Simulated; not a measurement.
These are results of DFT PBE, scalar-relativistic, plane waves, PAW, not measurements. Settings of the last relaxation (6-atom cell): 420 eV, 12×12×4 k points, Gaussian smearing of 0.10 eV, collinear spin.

Formation energies are uncorrected and refer to the elements' standard structures at the same level.

Problem. Give a relaxed trial structure of a trigonal metal made of Mg, Ni and Se, with a formation energy near −0.77 eV/atom, a density near 4.91 g/cm³ and a net moment near 0.3 μB per atom, in a cell of 6 atoms. Its symmetry should be P-3m1 (No. 164).

Solution. Mg2NiSe3, space group P-3m1 (No. 164). Mg is surrounded by 6 Se at 2.72–2.75 Å; around Ni lie 6 Se at 2.59 Å; Se on a site of symmetry -3m has 6 Mg at 2.72 Å; Se on a site of symmetry 3m is surrounded by 3 Ni at 2.59 Å and 3 Mg at 2.75 Å.

```xyz
6
Lattice="3.8093 0.0000 0.0000 -1.9046 3.2989 0.0000 0.0000 0.0000 9.2619" Properties=species:S:1:pos:R:3 pbc="T T T"
Mg    0.0000    2.1993    6.2395
Mg    1.9046    1.0996    3.0224
Ni    0.0000    0.0000    0.0000
Se    0.0000    0.0000    4.6310
Se    0.0000    2.1993    1.3640
Se    1.9046    1.0996    7.8979
```

The volume per atom is 19.40 Å³. The density is 4.91 g/cm³, the formation energy is −0.77 eV/atom and the gap on the 12×12×4 mesh of the 6-atom cell is 0 eV (a metal). The net moment per atom is 0.32 μB. The moment by site is Ni 1.2; Se 0.2 (×2) μB.

It was reached by relaxing an invented guess, and it needn't be the stable form of this composition. Other answers may fit too; this one was computed.

No Hubbard U is applied to the 3d shell of Ni. The reference form of Se is held partly by dispersion forces, which this level lacks. The magnetic state reached may not be the lowest. A structure relaxed within its symmetry needn't be a true minimum. Site moments count only spheres around the atoms; the net moment includes the space between them.

Wall times with 6 atoms in the input, where recorded: PBE single point, 14 s; PBE cell relaxation (2 runs), 48 s to 2 min each. They ran on one thread of Intel Xeon Platinum 8488C (Sapphire Rapids). Launch command: `dft run input.yaml --threads 1 --pin off --max-ram 2560MiB --backend cpu --events-out ev --progress --plain --runs-dir out`. Each time covers all that its run computed. The hosts were shared, so the times are rough. The program was a development build.
